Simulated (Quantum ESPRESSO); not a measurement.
# Ta(100) under a row of overlayers, part 5 of 8

Aim: how a monolayer of each of several elements shifts the work function of Ta(100).

Quantum ESPRESSO 7.5; plane-wave DFT, PBE, GBRV ultrasoft pseudopotentials.

So far. Step 7 (SCF with pw.x, H overlayer): Inside the slab this potential holds the local part of the pseudopotentials, which can be repulsive at the nuclei; only its value in the vacuum has a meaning of its own. Step 8 (Projections on atomic orbitals, H overlayer): The atomic orbitals miss 0.1 % of the occupied states; for empty states the projections can miss much more.

## Step 9: Relaxation with pw.x, O overlayer

System of this step: Ta(100), 5 layers, one monolayer of O on hollow sites. The cell holds 6 atoms: 5 Ta and 1 O. Cell: a = 3.310 Å, b = 3.310 Å, c = 25.620 Å, α = 90.0°, β = 90.0°, γ = 90.0°. It derives from Ta. Vacuum lies along c.

O.relax.in

```
&control
  prefix = 'O.relax'
  outdir = './out'
  pseudo_dir = './pseudo'
  nstep = 40
  forc_conv_thr = 0.001
  calculation = 'relax'
/
&system
  ibrav = 0
  nat = 6
  ntyp = 2
  ecutwfc = 40
  ecutrho = 200
  occupations = 'smearing'
  smearing = 'mv'
  degauss = 0.02
/
&electrons
  conv_thr = 1e-07
  mixing_beta = 0.4
  electron_maxstep = 120
  mixing_mode = 'local-TF'
/
&ions
/
ATOMIC_SPECIES
  Ta  180.9479  ta_pbe_v1.uspp.F.UPF
  O   15.9990  o_pbe_v1.2.uspp.F.UPF
CELL_PARAMETERS angstrom
  3.31000000000000 0.00000000000000 0.00000000000000
  0.00000000000000 3.31000000000000 0.00000000000000
  0.00000000000000 0.00000000000000 25.62000000000000
ATOMIC_POSITIONS crystal
  Ta  0.000000000000 0.000000000000 0.323965651835 0 0 0
  Ta  0.500000000000 0.500000000000 0.388563622170 0 0 0
  Ta  0.000000000000 0.000000000000 0.453161592506 0 0 0
  Ta  0.500000000000 0.500000000000 0.517759562842
  Ta  0.000000000000 0.000000000000 0.582357533177
  O   0.500000000000 0.500000000000 0.609957329476
K_POINTS automatic
  8 8 1 0 0 0
```

The run is started by

```console
OMP_NUM_THREADS=1 mpirun -n 4 pw.x -nk 4 -in O.relax.in > O.relax.out
```

The program printed:

```text
[banner, memory and clock lines left out]
Program PWSCF v.7.5 starts
[...]
Message from routine setup:
[...]
number of electrons       =        71.00
     number of Kohn-Sham states=           43
     kinetic-energy cutoff     =      40.0000  Ry
     charge density cutoff     =     200.0000  Ry
[...]
number of k points=    15  Marzari-Vanderbilt smearing, width (Ry)=  0.0200
[...]
Dense  grid:    90381 G-vectors     FFT dimensions: (  30,  30, 225)
[...]
negative rho (up, down):  4.734E-01 0.000E+00
     Starting wfcs are   69 randomized atomic wfcs
[...]
negative rho (up, down):  4.760E-01 0.000E+00
[...]
estimated scf accuracy    <       4.34128624 Ry
[...]
negative rho (up, down):  4.842E-01 0.000E+00
[...]
estimated scf accuracy    <       2.21877622 Ry
[...]
negative rho (up, down):  4.838E-01 0.000E+00
[...]
estimated scf accuracy    <       0.70344565 Ry
[...]
negative rho (up, down):  4.875E-01 0.000E+00
[...]
estimated scf accuracy    <       0.33754560 Ry
[...]
negative rho (up, down):  4.935E-01 0.000E+00
[...]
estimated scf accuracy    <       0.20391242 Ry
[...]
negative rho (up, down):  4.907E-01 0.000E+00
[...]
estimated scf accuracy    <       0.03963595 Ry
[...]
negative rho (up, down):  4.915E-01 0.000E+00
[...]
estimated scf accuracy    <       0.06719207 Ry
[...]
negative rho (up, down):  4.920E-01 0.000E+00
[...]
estimated scf accuracy    <       0.08961693 Ry
[...]
negative rho (up, down):  4.910E-01 0.000E+00
[...]
estimated scf accuracy    <       0.04519300 Ry
[...]
negative rho (up, down):  4.930E-01 0.000E+00
[...]
estimated scf accuracy    <       0.02118926 Ry
[...]
negative rho (up, down):  4.925E-01 0.000E+00
[...]
estimated scf accuracy    <       0.01558051 Ry
[...]
negative rho (up, down):  5.034E-01 0.000E+00
[...]
estimated scf accuracy    <       0.00190542 Ry
[...]
negative rho (up, down):  5.044E-01 0.000E+00
[...]
estimated scf accuracy    <       0.00474856 Ry
[...]
negative rho (up, down):  4.996E-01 0.000E+00
[...]
estimated scf accuracy    <       0.00088796 Ry
[...]
negative rho (up, down):  4.945E-01 0.000E+00
[...]
estimated scf accuracy    <       0.00048117 Ry
[...]
negative rho (up, down):  4.937E-01 0.000E+00
[...]
estimated scf accuracy    <       0.00048975 Ry
[...]
negative rho (up, down):  4.928E-01 0.000E+00
[...]
estimated scf accuracy    <       0.00002506 Ry
[...]
negative rho (up, down):  4.928E-01 0.000E+00
[...]
estimated scf accuracy    <       0.00000489 Ry
[...]
negative rho (up, down):  4.927E-01 0.000E+00
[...]
estimated scf accuracy    <       0.00000460 Ry
[...]
negative rho (up, down):  4.926E-01 0.000E+00
[...]
estimated scf accuracy    <       0.00000124 Ry
[...]
negative rho (up, down):  4.926E-01 0.000E+00
[...]
estimated scf accuracy    <       0.00000053 Ry
[...]
negative rho (up, down):  4.926E-01 0.000E+00
[...]
estimated scf accuracy    <       0.00000251 Ry
[...]
negative rho (up, down):  4.926E-01 0.000E+00
[...]
the Fermi energy is     3.9607 ev
!    total energy              =    -741.56828285 Ry
     estimated scf accuracy    <       0.00000007 Ry
     smearing contrib. (-TS)   =       0.00225827 Ry
     internal energy E=F+TS    =    -741.57054112 Ry
[...]
one-electron contribution =   -5728.20089437 Ry
     hartree contribution      =    2863.11537677 Ry
     xc contribution           =    -218.04891452 Ry
     ewald contribution        =    2341.56389101 Ry
     convergence has been achieved in  23 iterations
     negative rho (up, down):  4.926E-01 0.000E+00
[...]
Total force =     0.047298     Total SCF correction =     0.000347
[...]
negative rho (up, down):  4.918E-01 0.000E+00
[...]
negative rho (up, down):  4.916E-01 0.000E+00
[...]
estimated scf accuracy    <       0.00150667 Ry
[...]
negative rho (up, down):  4.914E-01 0.000E+00
[...]
estimated scf accuracy    <       0.00058271 Ry
[...]
negative rho (up, down):  4.913E-01 0.000E+00
[...]
estimated scf accuracy    <       0.00007630 Ry
[...]
negative rho (up, down):  4.911E-01 0.000E+00
[...]
estimated scf accuracy    <       0.00003494 Ry
[...]
negative rho (up, down):  4.912E-01 0.000E+00
[...]
estimated scf accuracy    <       0.00000396 Ry
[...]
negative rho (up, down):  4.912E-01 0.000E+00
[...]
estimated scf accuracy    <       0.00000182 Ry
[...]
negative rho (up, down):  4.912E-01 0.000E+00
[...]
estimated scf accuracy    <       0.00000083 Ry
[...]
negative rho (up, down):  4.913E-01 0.000E+00
[...]
estimated scf accuracy    <       0.00000047 Ry
[...]
negative rho (up, down):  4.913E-01 0.000E+00
[...]
estimated scf accuracy    <       0.00000021 Ry
[...]
negative rho (up, down):  4.914E-01 0.000E+00
[...]
the Fermi energy is     3.9994 ev
!    total energy              =    -741.57022202 Ry
     estimated scf accuracy    <       0.00000008 Ry
     smearing contrib. (-TS)   =       0.00258785 Ry
     internal energy E=F+TS    =    -741.57280988 Ry
[...]
one-electron contribution =   -5725.03811358 Ry
     hartree contribution      =    2861.61166644 Ry
     xc contribution           =    -218.04971267 Ry
     ewald contribution        =    2339.90334993 Ry
     convergence has been achieved in  10 iterations
     negative rho (up, down):  4.914E-01 0.000E+00
[...]
Total force =     0.034873     Total SCF correction =     0.000565
[...]
negative rho (up, down):  4.899E-01 0.000E+00
[...]
negative rho (up, down):  4.898E-01 0.000E+00
[...]
estimated scf accuracy    <       0.00095290 Ry
[...]
negative rho (up, down):  4.895E-01 0.000E+00
[...]
estimated scf accuracy    <       0.00043538 Ry
[...]
negative rho (up, down):  4.894E-01 0.000E+00
[...]
estimated scf accuracy    <       0.00008305 Ry
[...]
negative rho (up, down):  4.894E-01 0.000E+00
[...]
estimated scf accuracy    <       0.00002451 Ry
[...]
negative rho (up, down):  4.894E-01 0.000E+00
[...]
estimated scf accuracy    <       0.00000406 Ry
[...]
negative rho (up, down):  4.894E-01 0.000E+00
[...]
estimated scf accuracy    <       0.00000174 Ry
[...]
negative rho (up, down):  4.894E-01 0.000E+00
[...]
estimated scf accuracy    <       0.00000097 Ry
[...]
negative rho (up, down):  4.895E-01 0.000E+00
[...]
Total force =     0.007746     Total SCF correction =     0.000220
[...]
negative rho (up, down):  4.894E-01 0.000E+00
[...]
negative rho (up, down):  4.894E-01 0.000E+00
[...]
estimated scf accuracy    <       0.00020898 Ry
[...]
negative rho (up, down):  4.892E-01 0.000E+00
[...]
estimated scf accuracy    <       0.00010899 Ry
[...]
negative rho (up, down):  4.892E-01 0.000E+00
[...]
estimated scf accuracy    <       0.00003094 Ry
[...]
negative rho (up, down):  4.892E-01 0.000E+00
[...]
estimated scf accuracy    <       0.00000580 Ry
[...]
negative rho (up, down):  4.892E-01 0.000E+00
[...]
estimated scf accuracy    <       0.00000143 Ry
[...]
negative rho (up, down):  4.892E-01 0.000E+00
[...]
estimated scf accuracy    <       0.00000047 Ry
[...]
negative rho (up, down):  4.892E-01 0.000E+00
[...]
estimated scf accuracy    <       0.00000032 Ry
[...]
negative rho (up, down):  4.892E-01 0.000E+00
[...]
estimated scf accuracy    <       0.00000013 Ry
[...]
negative rho (up, down):  4.893E-01 0.000E+00
[...]
estimated scf accuracy    <       0.00000007 Ry
[...]
negative rho (up, down):  4.893E-01 0.000E+00
[...]
estimated scf accuracy    <       0.00000008 Ry
[...]
negative rho (up, down):  4.893E-01 0.000E+00
[...]
estimated scf accuracy    <          8.6E-09 Ry
[...]
negative rho (up, down):  4.893E-01 0.000E+00
[...]
estimated scf accuracy    <       0.00000001 Ry
[...]
negative rho (up, down):  4.893E-01 0.000E+00
[...]
estimated scf accuracy    <          9.6E-09 Ry
[...]
negative rho (up, down):  4.893E-01 0.000E+00
[...]
the Fermi energy is     4.1101 ev
!    total energy              =    -741.57276577 Ry
     estimated scf accuracy    <          1.4E-09 Ry
     smearing contrib. (-TS)   =       0.00311526 Ry
     internal energy E=F+TS    =    -741.57588102 Ry
[...]
one-electron contribution =   -5719.78040203 Ry
     hartree contribution      =    2859.19419521 Ry
     xc contribution           =    -218.06127779 Ry
     ewald contribution        =    2337.07160358 Ry
     convergence has been achieved in  14 iterations
     negative rho (up, down):  4.893E-01 0.000E+00
[...]
Total force =     0.004009     Total SCF correction =     0.000118
[...]
negative rho (up, down):  4.893E-01 0.000E+00
[...]
negative rho (up, down):  4.893E-01 0.000E+00
[...]
estimated scf accuracy    <       0.00001493 Ry
[...]
negative rho (up, down):  4.893E-01 0.000E+00
[...]
estimated scf accuracy    <       0.00000604 Ry
[...]
negative rho (up, down):  4.893E-01 0.000E+00
[...]
estimated scf accuracy    <       0.00000128 Ry
[...]
negative rho (up, down):  4.893E-01 0.000E+00
[...]
estimated scf accuracy    <       0.00000032 Ry
[...]
negative rho (up, down):  4.893E-01 0.000E+00
[...]
estimated scf accuracy    <       0.00000005 Ry
[...]
negative rho (up, down):  4.893E-01 0.000E+00
[...]
estimated scf accuracy    <       0.00000002 Ry
[...]
negative rho (up, down):  4.893E-01 0.000E+00
[...]
estimated scf accuracy    <          9.1E-09 Ry
[...]
negative rho (up, down):  4.893E-01 0.000E+00
[...]
estimated scf accuracy    <          3.9E-09 Ry
[...]
negative rho (up, down):  4.893E-01 0.000E+00
[...]
estimated scf accuracy    <          2.8E-09 Ry
[...]
negative rho (up, down):  4.893E-01 0.000E+00
[...]
the Fermi energy is     4.1138 ev
!    total energy              =    -741.57278593 Ry
     estimated scf accuracy    <          7.0E-10 Ry
     smearing contrib. (-TS)   =       0.00311182 Ry
     internal energy E=F+TS    =    -741.57589775 Ry
[...]
one-electron contribution =   -5721.12476136 Ry
     hartree contribution      =    2859.87553457 Ry
     xc contribution           =    -218.06345313 Ry
     ewald contribution        =    2337.73678216 Ry
     convergence has been achieved in  10 iterations
     negative rho (up, down):  4.893E-01 0.000E+00
[...]
Total force =     0.003816     Total SCF correction =     0.000031
[...]
negative rho (up, down):  4.892E-01 0.000E+00
[...]
negative rho (up, down):  4.892E-01 0.000E+00
[...]
estimated scf accuracy    <       0.00003170 Ry
[...]
negative rho (up, down):  4.892E-01 0.000E+00
[...]
estimated scf accuracy    <       0.00000851 Ry
[...]
negative rho (up, down):  4.892E-01 0.000E+00
[...]
estimated scf accuracy    <       0.00000117 Ry
[...]
negative rho (up, down):  4.892E-01 0.000E+00
[...]
estimated scf accuracy    <       0.00000060 Ry
[...]
negative rho (up, down):  4.892E-01 0.000E+00
[...]
estimated scf accuracy    <       0.00000006 Ry
[...]
negative rho (up, down):  4.892E-01 0.000E+00
[...]
estimated scf accuracy    <       0.00000003 Ry
[...]
negative rho (up, down):  4.892E-01 0.000E+00
[...]
estimated scf accuracy    <       0.00000001 Ry
[...]
negative rho (up, down):  4.892E-01 0.000E+00
[...]
estimated scf accuracy    <          8.1E-09 Ry
[...]
negative rho (up, down):  4.892E-01 0.000E+00
[...]
estimated scf accuracy    <          4.3E-09 Ry
[...]
negative rho (up, down):  4.892E-01 0.000E+00
[...]
estimated scf accuracy    <       0.00000001 Ry
[...]
negative rho (up, down):  4.892E-01 0.000E+00
[...]
estimated scf accuracy    <          7.6E-09 Ry
[...]
negative rho (up, down):  4.892E-01 0.000E+00
[...]
estimated scf accuracy    <          7.6E-09 Ry
[...]
negative rho (up, down):  4.892E-01 0.000E+00
[...]
estimated scf accuracy    <          3.3E-09 Ry
[...]
negative rho (up, down):  4.892E-01 0.000E+00
[...]
the Fermi energy is     4.1164 ev
!    total energy              =    -741.57281199 Ry
     estimated scf accuracy    <          2.4E-10 Ry
     smearing contrib. (-TS)   =       0.00310720 Ry
     internal energy E=F+TS    =    -741.57591920 Ry
[...]
one-electron contribution =   -5723.60422692 Ry
     hartree contribution      =    2861.12203514 Ry
     xc contribution           =    -218.06646158 Ry
     ewald contribution        =    2338.97273416 Ry
     convergence has been achieved in  14 iterations
     negative rho (up, down):  4.892E-01 0.000E+00
[...]
Total force =     0.003694     Total SCF correction =     0.000017
[...]
negative rho (up, down):  4.894E-01 0.000E+00
[...]
negative rho (up, down):  4.894E-01 0.000E+00
[...]
estimated scf accuracy    <       0.00010323 Ry
[...]
negative rho (up, down):  4.894E-01 0.000E+00
[...]
estimated scf accuracy    <       0.00002659 Ry
[...]
negative rho (up, down):  4.894E-01 0.000E+00
[...]
estimated scf accuracy    <       0.00000250 Ry
[...]
negative rho (up, down):  4.894E-01 0.000E+00
[...]
estimated scf accuracy    <       0.00000145 Ry
[...]
negative rho (up, down):  4.894E-01 0.000E+00
[...]
estimated scf accuracy    <       0.00000042 Ry
[...]
negative rho (up, down):  4.894E-01 0.000E+00
[...]
estimated scf accuracy    <       0.00000005 Ry
[...]
negative rho (up, down):  4.894E-01 0.000E+00
[...]
estimated scf accuracy    <       0.00000003 Ry
[...]
negative rho (up, down):  4.894E-01 0.000E+00
[...]
estimated scf accuracy    <       0.00000004 Ry
[...]
negative rho (up, down):  4.894E-01 0.000E+00
[...]
estimated scf accuracy    <       0.00000002 Ry
[...]
negative rho (up, down):  4.894E-01 0.000E+00
[...]
estimated scf accuracy    <          3.2E-09 Ry
[...]
negative rho (up, down):  4.894E-01 0.000E+00
[...]
estimated scf accuracy    <       0.00000002 Ry
[...]
negative rho (up, down):  4.895E-01 0.000E+00
[...]
estimated scf accuracy    <          4.2E-09 Ry
[...]
negative rho (up, down):  4.895E-01 0.000E+00
[...]
estimated scf accuracy    <          2.7E-09 Ry
[...]
negative rho (up, down):  4.895E-01 0.000E+00
[...]
```

The job ended after 7.8 min (4 MPI ranks of Arm Neoverse V1, shared host; peak memory 1.1 GiB; 31 min of CPU time).

Step by step:

| step | energy less that of the first step (eV) | largest force (eV/Å) |
| --- | --- | --- |
| 1 | 0.0000 | 0.8642 |
| 2 | -0.0264 | 0.6802 |
| 3 | -0.0454 | 0.4801 |
| 4 | -0.0592 | 0.1959 |
| 5 | -0.0610 | 0.0733 |
| 6 | -0.0613 | 0.0785 |
| 7 | -0.0616 | 0.0763 |
| 8 | -0.0622 | 0.0656 |
| 9 | -0.0628 | 0.0652 |
| 10 | -0.0631 | 0.0401 |
| 11 | -0.0631 | 0.0156 |

The atoms that moved most (Å):

```
atom     dx     dy      dz  length
  O6  0.000  0.000  -0.112   0.112
 Ta5  0.000  0.000   0.039   0.039
 Ta4  0.000  0.000  -0.015   0.015
```

The relaxation lowers the energy by 11 meV an atom. On the free atoms the largest force ends at 0.016 eV/Å.

This step gave:

- free energy: -10089.6136 eV
- Fermi energy: 4.114 eV

[end of part 5 of 8]

[Logs are printed without paths, hosts, clocks, repeated set-up lines and the standing remarks that a program may print on its own settings, such as how far it seeks lower states.]

[Hosts, paths, dates, database ids (printed as entryN), source tags and the programs' standing remarks are cut or masked in the printed files.]

[Maps of the electrostatic potential energy from the unnamed code leave out the sawtooth potential of an applied field or a dipole correction, so their vacuum need not be flat; planar profiles and work functions include it.]
